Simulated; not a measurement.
Computed with an electronic-structure code, DFT PBE, scalar-relativistic, plane waves, PAW. All cells share a 420 eV cutoff and Γ-centred k meshes spaced at most about 0.3 Å⁻¹ (about 0.25 or finer for metals, 2π included). No spin polarisation.

All energies are static (0 K, no zero-point motion).

Compare these two cells of Al3B2As, each relaxed at this level.

1.

```yaml
crystal:
  lattice:
    - [6.13688, 0.00000, 0.00000]
    - [-3.06844, 5.31469, 0.00000]
    - [0.00000, 0.00000, 2.64690]
  atoms:
    - { symbol: Al, position: [0.50000, 0.00000, 0.50000] }
    - { symbol: Al, position: [0.00000, 0.50000, 0.50000] }
    - { symbol: Al, position: [0.50000, 0.50000, 0.50000] }
    - { symbol: B, position: [0.33333, 0.66667, 0.00000] }
    - { symbol: B, position: [0.66667, 0.33333, 0.00000] }
    - { symbol: As, position: [0.00000, 0.00000, 0.00000] }
```

2.

```yaml
crystal:
  lattice:
    - [-1.91841, 1.91841, 6.34674]
    - [1.91841, -1.91841, 6.34674]
    - [1.91841, 1.91841, -6.34674]
  atoms:
    - { symbol: Al, position: [0.75000, 0.25000, 0.50000] }
    - { symbol: Al, position: [0.50000, 0.50000, 0.00000] }
    - { symbol: Al, position: [0.25000, 0.75000, 0.50000] }
    - { symbol: B, position: [0.66676, 0.66676, 0.00000] }
    - { symbol: B, position: [0.33324, 0.33324, 0.00000] }
    - { symbol: As, position: [0.00000, 0.00000, 0.00000] }
```

Problem. Which would you expect to be lower, and how large is the difference?

Solution. They are level within the accuracy (2 meV/atom apart, with cell 1 the lower in these runs). Cell 1 has space group P6/mmm (No. 191), 14.4 Å³/atom and no gap on its mesh; cell 2 has space group I4/mmm (No. 139), 15.6 Å³/atom and no gap. Counting Al or B atoms around As (for each partner element, those within 1.25 times its shortest distance or 1.15 times the sum of covalent radii, where it is the nearest in units of that sum or under 1.3; the shortest distance is added where it exceeds 1.18 times the sum of covalent radii), cell 1 has As 12 from 3.3 Å and cell 2 has As 4. Even the lower one lies +0.42 eV/atom against the reference forms of the elements (uncorrected), so neither is stable at this level. In cell 1, Al has 4 B at 2.21 Å; B is surrounded by 6 Al at 2.21 Å and 2 B at 2.65 Å; As has 2 As at 2.65 Å. In cell 2, around Al on a site of symmetry -4m2 lie 4 B at 2.19 Å and 4 Al at 2.71 Å; B is surrounded by 5 Al at 2.12–2.19 Å; As has 4 Al at 2.71 Å; 1 more site not described. Both come from invented guesses. Shaken at random and relaxed again, cell 2 falls into a cell with space group C2 (No. 5), 0.34 eV/atom lower and the lowest form computed, so it is a saddle point or a shallow minimum.

The k mesh leaves some 4 meV/atom of noise in the energy of each metallic cell. Cells without such a test can be saddle points. Some candidate types were left out of the draw beforehand, so a known form may be missing.
